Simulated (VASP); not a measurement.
# CaO in VASP: relaxation of the atoms with PBE

Aim: the relaxation of the atoms of CaO with PBE.

Program: VASP 6.6.1. These are calculated values, not measurements. Logs are shortened: lines on timing, memory, paths and dates and some standing lists are left out, and cuts for length are marked.

## Step 1: The structure

The cell holds a slab with vacuum, 18 atoms: a = 3.421 Å, b = 3.421 Å, c = 33.352 Å, α = 90.00°, β = 90.00°, γ = 90.00°.

The cell was built by a generator and needn't be a form met in nature.

## Step 2: Relaxation of the atoms, PBE

Contents of INCAR:

```
  PREC = Accurate
  ENCUT = 520
  EDIFF = 1E-6
  ISMEAR = 0
  SIGMA = 0.03
  LREAL = F
  LASPH = T
  NELM = 120
  ALGO = Fast
  ISIF = 2
  LWAVE = F
  LCHARG = F
  LDIPOL = T
  IDIPOL = 3
  DIPOL = 0.5 0.5 0.500
  GGA = PE
  IBRION = 2
  NSW = 90
  EDIFFG = -0.01
  KPAR = 4
```

Contents of KPOINTS:

```
Automatic mesh
0
Gamma
  8 8 1
```

Contents of POSCAR:

```
CaO
1.0
    3.4209260200      0.0000000000      0.0000000000
    0.0000000000      3.4209260200      0.0000000000
    0.0000000000      0.0000000000     33.3516800000
Ca O
9 9
Direct
    0.0000000000      0.0000000000      0.2098844800
    0.5000000000      0.5000000000      0.2824133600
    0.0000000000      0.0000000000      0.3549422400
    0.5000000000      0.5000000000      0.4274711200
    0.0000000000      0.0000000000      0.5000000000
    0.5000000000      0.5000000000      0.5725288800
    0.0000000000      0.0000000000      0.6450577600
    0.5000000000      0.5000000000      0.7175866400
    0.0000000000      0.0000000000      0.7901155200
    0.5000000000      0.5000000000      0.2098844800
    0.0000000000      0.0000000000      0.2824133600
    0.5000000000      0.5000000000      0.3549422400
    0.0000000000      0.0000000000      0.4274711200
    0.5000000000      0.5000000000      0.5000000000
    0.0000000000      0.0000000000      0.5725288800
    0.5000000000      0.5000000000      0.6450577600
    0.0000000000      0.0000000000      0.7175866400
    0.5000000000      0.5000000000      0.7901155200
```

Potentials or basis: VASP PAW PBE potentials, release 64 (Ca_sv, O).

Started as:

```sh
$ cat potpaw_PBE.64/Ca_sv/POTCAR potpaw_PBE.64/O/POTCAR > POTCAR
$ mpirun -np 4 vasp_std > vasp.out
```

OUTCAR:

```text
PREC = Accurate
   ENCUT = 520
   EDIFF = 1E-6
   ISMEAR = 0
   LREAL = F
   LASPH = T
   NELM = 120
   ISIF = 2
   GGA = PE
   IBRION = 2
   NSW = 90
   EDIFFG = -0.01

 ion  position               nearest neighbor table
   1  0.000  0.000  0.210-  10 2.42  10 2.42  10 2.42  10 2.42  11 2.42
   2  0.500  0.500  0.282-  11 2.42  11 2.42  11 2.42  11 2.42  12 2.42  10 2.42
   3  0.000  0.000  0.355-  12 2.42  12 2.42  12 2.42  12 2.42  13 2.42  11 2.42
   4  0.500  0.500  0.427-  13 2.42  13 2.42  13 2.42  13 2.42  14 2.42  12 2.42
   5  0.000  0.000  0.500-  14 2.42  14 2.42  14 2.42  14 2.42  15 2.42  13 2.42
   6  0.500  0.500  0.573-  15 2.42  15 2.42  15 2.42  15 2.42  16 2.42  14 2.42
   7  0.000  0.000  0.645-  16 2.42  16 2.42  16 2.42  16 2.42  17 2.42  15 2.42
   8  0.500  0.500  0.718-  17 2.42  17 2.42  17 2.42  17 2.42  18 2.42  16 2.42
   9  0.000  0.000  0.790-  18 2.42  18 2.42  18 2.42  18 2.42  17 2.42
  10  0.500  0.500  0.210-   1 2.42   1 2.42   1 2.42   1 2.42   2 2.42
  11  0.000  0.000  0.282-   2 2.42   2 2.42   2 2.42   2 2.42   3 2.42   1 2.42
  12  0.500  0.500  0.355-   3 2.42   3 2.42   3 2.42   3 2.42   4 2.42   2 2.42
  13  0.000  0.000  0.427-   4 2.42   4 2.42   4 2.42   4 2.42   5 2.42   3 2.42
  14  0.500  0.500  0.500-   5 2.42   5 2.42   5 2.42   5 2.42   6 2.42   4 2.42
  15  0.000  0.000  0.573-   6 2.42   6 2.42   6 2.42   6 2.42   7 2.42   5 2.42
  16  0.500  0.500  0.645-   7 2.42   7 2.42   7 2.42   7 2.42   8 2.42   6 2.42
  17  0.000  0.000  0.718-   8 2.42   8 2.42   8 2.42   8 2.42   9 2.42   7 2.42
  18  0.500  0.500  0.790-   9 2.42   9 2.42   9 2.42   9 2.42   8 2.42

  LATTYP: Found a simple tetragonal cell.
 ALAT       =     3.4209260200
 C/A-ratio  =     9.7493134330

  Lattice vectors:

 A1 = (   3.4209260200,   0.0000000000,   0.0000000000)
 A2 = (   0.0000000000,   3.4209260200,   0.0000000000)
 A3 = (   0.0000000000,   0.0000000000,  33.3516800000)

Analysis of symmetry for initial positions (statically):
=====================================================================
 Subroutine PRICEL returns:
 Original cell was already a primitive cell.

 Routine SETGRP: Setting up the symmetry group for a
 simple tetragonal supercell.

 Subroutine GETGRP returns: Found 16 space group operations
 (whereof 16 operations were pure point group operations)
 out of a pool of 16 trial point group operations.

The static configuration has the point symmetry D_4h.

Analysis of symmetry for dynamics (positions and initial velocities):
=====================================================================
 Subroutine PRICEL returns:
 Original cell was already a primitive cell.

 Routine SETGRP: Setting up the symmetry group for a
 simple tetragonal supercell.

 Subroutine GETGRP returns: Found 16 space group operations
 (whereof 16 operations were pure point group operations)
 out of a pool of 16 trial point group operations.

The dynamic configuration has the point symmetry D_4h.

 Subroutine INISYM returns: Found 16 space group operations
 (whereof 16 operations are pure point group operations),
 and found     1 'primitive' translations

----------------------------------------------------------------------------------------

                                     Primitive cell

  volume of cell :     390.3059

  direct lattice vectors                    reciprocal lattice vectors
     3.420926020  0.000000000  0.000000000     0.292318511  0.000000000  0.000000000
     0.000000000  3.420926020  0.000000000     0.000000000  0.292318511  0.000000000
     0.000000000  0.000000000 33.351680000     0.000000000  0.000000000  0.029983497

  length of vectors
     3.420926020  3.420926020 33.351680000     0.292318511  0.292318511  0.029983497

  position of ions in fractional coordinates (direct lattice)
     0.000000000  0.000000000  0.209884480
     0.500000000  0.500000000  0.282413360
     0.000000000  0.000000000  0.354942240
     0.500000000  0.500000000  0.427471120
     0.000000000  0.000000000  0.500000000
     0.500000000  0.500000000  0.572528880
[... 10 lines left out ...]
     0.000000000  0.000000000  0.717586640
[... 66 lines left out ...]
   k-points           NKPTS =     15   k-points in BZ     NKDIM =     15   number of bands    NBANDS=     86
   number of dos      NEDOS =    301   number of ions     NIONS =     18
   total plane-waves  NPLWV = 196000
   dimension x,y,z NGX =    28 NGY =   28 NGZ =  250
   dimension x,y,z NGXF=    56 NGYF=   56 NGZF=  500
   ions per type =               9   9
   NGX,Y,Z   is equivalent  to a cutoff of  13.61, 13.61, 12.46 a.u.
   NGXF,Y,Z  is equivalent  to a cutoff of  27.21, 27.21, 24.92 a.u.
 SYSTEM =  unknown system
   PREC   = accura    normal or accurate (medium, high low for compatibility)
   ISTART =      0    job   : 0-new  1-cont  2-samecut
   ICHARG =      2    charge: 1-file 2-atom 10-const
   ISPIN  =      1    spin polarized calculation?
   LNONCOLLINEAR =      F non collinear calculations
   LSORBIT =      F    spin-orbit coupling
   LASPH  =      T    aspherical Exc in radial PAW
   ENCUT  =  520.0 eV  38.22 Ry    6.18 a.u.   6.36  6.36 62.01*2*pi/ulx,y,z
   NELM   =    120;   NELMIN=  2; NELMDL= -5     # of ELM steps
   EDIFF  = 0.1E-05   stopping-criterion for ELM
   LREAL  =      F    real-space projection
   EDIFFG = -.1E-01   stopping-criterion for IOM
   NSW    =     90    number of steps for IOM
   IBRION =      2    ionic relax: 0-MD 1-quasi-New 2-CG
   NFREE  =      1    steps in history (QN), initial steepest desc. (CG)
   ISIF   =      2    stress and relaxation
   ISYM   =      2    0-nonsym 1-usesym 2-fastsym
   POTIM  = 0.5000    time-step for ionic-motion
   TEBEG  =    0.0;   TEEND  =   0.0 temperature during run
   PSTRESS=    0.0 pullay stress
   NELECT =     144.0000    total number of electrons
   NUPDOWN=      -1.0000    fix difference up-down
   EMIN   =  10.00;   EMAX   =-10.00  energy-range for DOS
   EFERMI =   0.00;   METHOD = LEGACY
   ISMEAR =     0;   SIGMA  =   0.03  broadening in eV -4-tet -1-fermi 0-gaus
   EFERMI_NEDOS =   21; number of points for ismear=-14 and -15
   IALGO  =     68    algorithm
   IMIX   =      4    mixing-type and parameters
     AMIX     =   0.40;   BMIX     =  1.00
     AMIX_MAG =   1.60;   BMIX_MAG =  1.00
  volume/ion in A,a.u.               =      21.68       146.33
  Fermi-wavevector in a.u.,A,eV,Ry     =   1.174160  2.218841 18.757697  1.378652
  Thomas-Fermi vector in A             =   2.310562
   LORBIT       =      0    0 simple, 1 ext, 2 COOP (PROOUT), +10 PAW based schemes
   GGA     = PE    functional components
   LHFCALC =     F    Hartree Fock is set to
   AEXX    =    0.0000 exact exchange contribution
   IVDW    =     0    specifies the selected vdW correction
   LEPSILON=     F    determine dielectric tensor
   LRPA    =     F    only Hartree local field effects (RPA)
 conjugate gradient relaxation of ions
 non-spin polarized calculation
 RMM-DIIS sequential band-by-band and
 Gauss-broadening in eV      SIGMA  =   0.03
  energy-cutoff  :      520.00
  volume of cell :      390.31
 maximum number of plane-waves:     10569
 NGX is ok and might be reduce to    28
   NGX = 13   NGY = 13   NGZ =125

--------------------------------------- Ionic step        1  -------------------------------------------

 number of electron     143.9999966 magnetization

 Free energy of the ion-electron system (eV)
  ---------------------------------------------------
  ext. energy  EPLUGINS =         0.00000000
  ---------------------------------------------------
  free energy    TOTEN  =      -114.30543341 eV

  energy without entropy =     -114.30543341  energy(sigma->0) =     -114.30543341

------------------------ aborting loop because EDIFF is reached ----------------------------------------

  FORCE on cell =-STRESS in cart. coord.  units (eV):
  Direction    XX          YY          ZZ          XY          YZ          ZX
  --------------------------------------------------------------------------------------
  -------------------------------------------------------------------------------------
  Total       -3.0702389     -3.0702389     -1.1092934      0.0000000     -0.0000000      0.0000000
  in kB      -12.6031085    -12.6031085     -4.5535693      0.0000000     -0.0000000      0.0000000
  external PRESSURE =      -9.9199287 kB  Pullay stress =       0.0000000 kB
[... 137 lines left out ...]
  FREE ENERGIE OF THE ION-ELECTRON SYSTEM (eV)
  ---------------------------------------------------
  free  energy   TOTEN  =      -114.3169986435 eV

  energy  without entropy=     -114.3169986435  energy(sigma->0) =     -114.31699864

[... ionic steps 4 to 10 ...]

--------------------------------------- Ionic step       11  -------------------------------------------

 number of electron     143.9999977 magnetization

------------------------ aborting loop because EDIFF is reached ----------------------------------------
[... 93 lines left out ...]
  FREE ENERGIE OF THE ION-ELECTRON SYSTEM (eV)
  ---------------------------------------------------
  free  energy   TOTEN  =      -114.3189249426 eV

  energy  without entropy=     -114.3189249426  energy(sigma->0) =     -114.31892494

 dipolmoment           0.000000      0.000000     -0.000000 electrons x Angstroem

--------------------------------------- Ionic step       13  -------------------------------------------

 number of electron     143.9999977 magnetization

 dipolmoment           0.000000      0.000000      0.000000 electrons x Angstroem

 Free energy of the ion-electron system (eV)
  ---------------------------------------------------
  ext. energy  EPLUGINS =         0.00000000
  ---------------------------------------------------
  free energy    TOTEN  =      -114.31895635 eV

  energy without entropy =     -114.31895635  energy(sigma->0) =     -114.31895635

 E-fermi :   0.3055     XC(G=0):  -7.1852

 val. band max:        0.1297729623   @ k =   0.0000   0.0000   0.0000
 cond. band min:       3.0900771809   @ k =   0.0000   0.0000   0.0000
 fundamental gap:      2.9603042186
 Fermi energy:         0.3054912711

 k-point     1 :       0.0000    0.0000    0.0000
  band No.  band energies     occupation
      1     -38.0278      2.00000
      2     -38.0278      2.00000
      3     -37.7240      2.00000
      4     -37.7137      2.00000
      5     -37.6841      2.00000
      6     -37.6439      2.00000
[... 1294 lines left out ...]
     83       6.8184      0.00000
     84       6.8184      0.00000
 [bands above 84 left out]

------------------------ aborting loop because EDIFF is reached ----------------------------------------

 vacuum level on the upper side and lower side of the slab       (xc-potential included)        -0.007        -0.007

  FORCE on cell =-STRESS in cart. coord.  units (eV):
  Direction    XX          YY          ZZ          XY          YZ          ZX
  --------------------------------------------------------------------------------------
  -------------------------------------------------------------------------------------
  Total       -2.8091856     -2.8091856     -0.3985682      0.0000000      0.0000000     -0.0000000
  in kB      -11.5315035    -11.5315035     -1.6360937      0.0000000      0.0000000     -0.0000000
  external PRESSURE =      -8.2330335 kB  Pullay stress =       0.0000000 kB
[... 33 lines left out ...]
  FREE ENERGIE OF THE ION-ELECTRON SYSTEM (eV)
  ---------------------------------------------------
  free  energy   TOTEN  =      -114.3189563526 eV

  energy  without entropy=     -114.3189563526  energy(sigma->0) =     -114.31895635

 reached required accuracy - stopping structural energy minimisation

 vacuum level on the upper side and lower side of the slab         4.191         4.191
```

Run time: 25 min. Hardware: 4 MPI ranks of Intel Xeon Platinum 8375C at 2.90GHz (Ice Lake), shared host; peak memory 0.74 GiB.

What came out:

```yaml
Free_energy: -114.3190 eV
Energy_gained_by_relaxing: 0.8 meV/atom
Ionic_steps: 13
Largest_force_after_relaxing: 0.007 eV/Å
Band_gap_on_the_k_mesh: 2.96 eV, direct
```

Forces in eV/Å, atoms in the order of the input:
```
Ca   0.000  0.000  0.003
Ca   0.000  0.000  0.000
Ca   0.000  0.000  0.005
Ca   0.000  0.000  0.004
Ca   0.000  0.000  0.000
Ca   0.000  0.000 -0.004
Ca   0.000  0.000 -0.005
Ca   0.000  0.000  0.000
Ca   0.000  0.000 -0.003
O    0.000  0.000  0.000
O    0.000  0.000  0.002
O    0.000  0.000  0.004
O    0.000  0.000 -0.007
O    0.000  0.000  0.000
O    0.000  0.000  0.007
O    0.000  0.000 -0.004
O    0.000  0.000 -0.002
O    0.000  0.000  0.000
```

Step by step:
```
step  energy change (eV)  largest force (eV/Å)  pressure (GPa)
   1              0.0000                0.1929           -0.99
   2             -0.0060                0.1279           -0.96
   3             -0.0116                0.0967           -0.89
   4             -0.0116                0.0932           -0.89
   5             -0.0129                0.0336           -0.86
   6             -0.0129                0.0333           -0.86
   7             -0.0132                0.0224           -0.85
   8             -0.0133                0.0305           -0.83
   9             -0.0133                0.0285           -0.84
  10             -0.0135                0.0115           -0.83
  11             -0.0135                0.0128           -0.82
  12             -0.0135                0.0131           -0.83
  13             -0.0135                0.0074           -0.82
```

Final structure:
```yaml
crystal:
  lattice:
    - [3.42093, 0.00000, 0.00000]
    - [0.00000, 3.42093, 0.00000]
    - [0.00000, 0.00000, 33.35168]
  atoms:
    - { symbol: Ca, position: [0.00000, 0.00000, 0.21046] }
    - { symbol: Ca, position: [0.50000, 0.50000, 0.28195] }
    - { symbol: Ca, position: [0.00000, 0.00000, 0.35465] }
    - { symbol: Ca, position: [0.50000, 0.50000, 0.42734] }
    - { symbol: Ca, position: [0.00000, 0.00000, 0.50000] }
    - { symbol: Ca, position: [0.50000, 0.50000, 0.57266] }
    - { symbol: Ca, position: [0.00000, 0.00000, 0.64535] }
    - { symbol: Ca, position: [0.50000, 0.50000, 0.71805] }
    - { symbol: Ca, position: [0.00000, 0.00000, 0.78954] }
    - { symbol: O, position: [0.50000, 0.50000, 0.21098] }
    - { symbol: O, position: [0.00000, 0.00000, 0.28168] }
    - { symbol: O, position: [0.50000, 0.50000, 0.35475] }
    - { symbol: O, position: [0.00000, 0.00000, 0.42733] }
    - { symbol: O, position: [0.50000, 0.50000, 0.50000] }
    - { symbol: O, position: [0.00000, 0.00000, 0.57267] }
    - { symbol: O, position: [0.50000, 0.50000, 0.64525] }
    - { symbol: O, position: [0.00000, 0.00000, 0.71832] }
    - { symbol: O, position: [0.50000, 0.50000, 0.78902] }
```

Levels at points of the mesh, in eV from the valence-band top:
```tsv
k point	band 70	band 71	band 72	band 73	band 74	band 75
(0.00, 0.00, 0.00)	0.00	0.00	0.00	2.96	3.01	3.56
(0.50, 0.00, 0.00)	-0.94	-0.76	-0.76	5.32	5.32	5.89
(0.50, 0.50, 0.00)	-0.50	-0.30	-0.28	3.64	3.64	4.00
```
